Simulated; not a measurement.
**Two states of FeF3**

```yaml
crystal:
  lattice:
    - [3.93236, 0.00000, 0.00000]
    - [0.00000, 3.93236, 0.00000]
    - [0.00000, 0.00000, 7.86472]
  atoms:
    - { symbol: Fe, position: [0.00000, 0.00000, 0.00000] }
    - { symbol: Fe, position: [0.00000, 0.00000, 0.50000] }
    - { symbol: F, position: [0.50000, 0.00000, 0.00000] }
    - { symbol: F, position: [0.50000, 0.00000, 0.50000] }
    - { symbol: F, position: [0.00000, 0.50000, 0.00000] }
    - { symbol: F, position: [0.00000, 0.50000, 0.50000] }
    - { symbol: F, position: [0.00000, 0.00000, 0.25000] }
    - { symbol: F, position: [0.00000, 0.00000, 0.75000] }
```

The numbers come from plane-wave PAW DFT: PBE, with U_eff = 3.15 eV on Fe d (all-electron-ortho-atomic projectors), 420 eV, 6×6×3 Γ-centred k points, gaussian occupations (width 0.0262 eV). Nothing was relaxed.

State A: Fe1 up, Fe2 up (collinear spin). State B: Fe1 up, Fe2 down (collinear spin).

Problem. Which state is lower, and how do they differ?

Solution. State B is lower by 18.0 meV an atom at zero smearing.

```tsv
state	free energy (meV/atom)	largest moment in a small sphere (μB)	net moment (μB/cell)	gap on mesh (eV)	pressure (GPa)	largest force (eV/Å)
A	18.0	4.08	10.00	1.62	-0.9	0.00
B	0.0	4.05	0.00	1.64	-1.4	0.00
```

Origin: a known structure type with other elements, at an estimated volume, so it need not be a known compound. Caveats: gaps of Fe, Co and Ni magnets come out low on these datasets; an odd or shifted mesh can miss the band edges, so this level's true gap may be smaller.

Of two timed runs behind this (inputs of 8 atoms), the shorter took 86 s of wall time and the longer 94 s, on one thread (processor not recorded). The program was a development build.
